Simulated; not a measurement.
Method: DFT PBE, scalar-relativistic, plane waves, PAW, and for the lanthanide a 4f-in-core norm-conserving potential. Settings: cutoff 690 eV, Γ-centred meshes spaced at most about 0.3 Å⁻¹, and about 0.25 Å⁻¹ or finer for metals (2π included), Gaussian smearing. Spin is collinear in cells that carry moments; the others ran without spin or lost their moments.

All energies are static (0 K, no zero-point motion).

Two forms of Ho4Ti were relaxed alike.

A. (no moments)

```
Ho Ti
1.0
     5.36753    0.00000    0.00000
     0.00000    5.36753    0.00000
     0.00000    0.00000    5.36753
Ho Ti
4 1
Cartesian
  2.6838 0.0000 0.0000
  0.0000 2.6838 0.0000
  0.0000 0.0000 2.6838
  2.6838 2.6838 2.6838
  0.0000 0.0000 0.0000
```

B. (parallel moments up to 0.8 μB)

```
Ho Ti
1.0
    -2.69725    2.69725    5.15362
     2.69725   -2.69725    5.15362
     2.69725    2.69725   -5.15362
Ho Ti
4 1
Direct
  0.50000 0.00000 0.50000
  0.00000 0.50000 0.50000
  0.28168 0.28168 0.00000
  0.71832 0.71832 0.00000
  0.00000 0.00000 0.00000
```

Problem. Which form is favoured at zero pressure, and by what margin per atom?

Solution. B is lower, by 100 meV/atom. A has space group Pm-3m (No. 221), 30.9 Å³/atom and no gap on its mesh; B has space group I4/mmm (No. 139), 30.0 Å³/atom and no gap. Counting all near atoms (those within 1.25 times the shortest distance at each site; a plus sign parts nearer from farther groups; a slash parts the counts of unlike sites), A has Ho 2/12+8, Ti 6 and B has Ho 2/1+4, Ti 6. Their magnetic states differ too, which can make part of the margin. The denser one is the lower, and pressure would at first widen the difference. Even the lower one lies +0.38 eV/atom against the reference forms of the elements (uncorrected), so neither is stable at this level. Both come from invented guesses. The lowest form computed isn't among them: it has space group I4/mmm (No. 139), 29.3 Å³/atom and lies 71 meV/atom below the best shown.

The magnetic state reached may not be the lowest. Cells relaxed within their symmetry can be saddle points. Some candidate types were left out of the draw beforehand, so a known form may be missing.

The lanthanide is trivalent by construction, without f bands, f moments or other valences.
